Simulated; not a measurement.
Method: DFT PBE, scalar-relativistic, plane waves, PAW, and for the lanthanide a 4f-in-core norm-conserving potential. All cells share a 770 eV cutoff and Γ-centred k meshes spaced at most about 0.3 Å⁻¹ (about 0.25 or finer for metals, 2π included). No spin polarisation.

All energies are static (0 K, no zero-point motion).

Two relaxed structures of Er₄Se:

A.

```
Er Se
1.0
     3.10138    1.79058    5.89756
    -3.10138    1.79058    5.89756
     0.00000   -3.58117    5.89756
Er Se
4 1
Direct
  0.50000 0.50000 0.00000
  0.00000 0.50000 0.50000
  0.50000 0.00000 0.50000
  0.50000 0.50000 0.50000
  0.00000 0.00000 0.00000
```

B.

```
Er Se
1.0
     5.51680    0.00000    0.00000
     0.00000    5.51680    0.00000
     0.00000    0.00000    5.51680
Er Se
4 1
Direct
  0.50000 0.50000 0.50000
  0.00000 0.50000 0.50000
  0.50000 0.00000 0.50000
  0.50000 0.50000 0.00000
  0.00000 0.00000 0.00000
```

Problem. Which would you expect to be lower, and how large is the difference?

Solution. A is lower, by 0.36 eV/atom. A has space group R-3m (No. 166), 39.3 Å³/atom and no gap on its mesh; B has space group Pm-3m (No. 221), 33.6 Å³/atom and no gap. Counting Er atoms around Se (those within 1.25 times the shortest such distance or 1.15 times the sum of covalent radii, 1.27 where that leaves under three; a plus sign parts nearer from farther groups; the shortest distance is added where it exceeds 1.18 times the sum of covalent radii), A has Se 6 and B has Se 12+8 from 3.9 Å. The lower one is the more open, so pressure narrows the difference. Even the lower one lies +0.41 eV/atom against the reference forms of the elements (uncorrected), so neither is stable at this level. Both come from invented guesses. The lowest form computed isn't among them: it has space group P4/mmm (No. 123), 29.0 Å³/atom and lies 0.82 eV/atom below the best shown.

Cells relaxed within their symmetry can be saddle points. Some structure types and database cells were kept out of the candidates from the start, so a known form may be missing.

The lanthanide is trivalent by construction, without f bands, f moments or other valences.
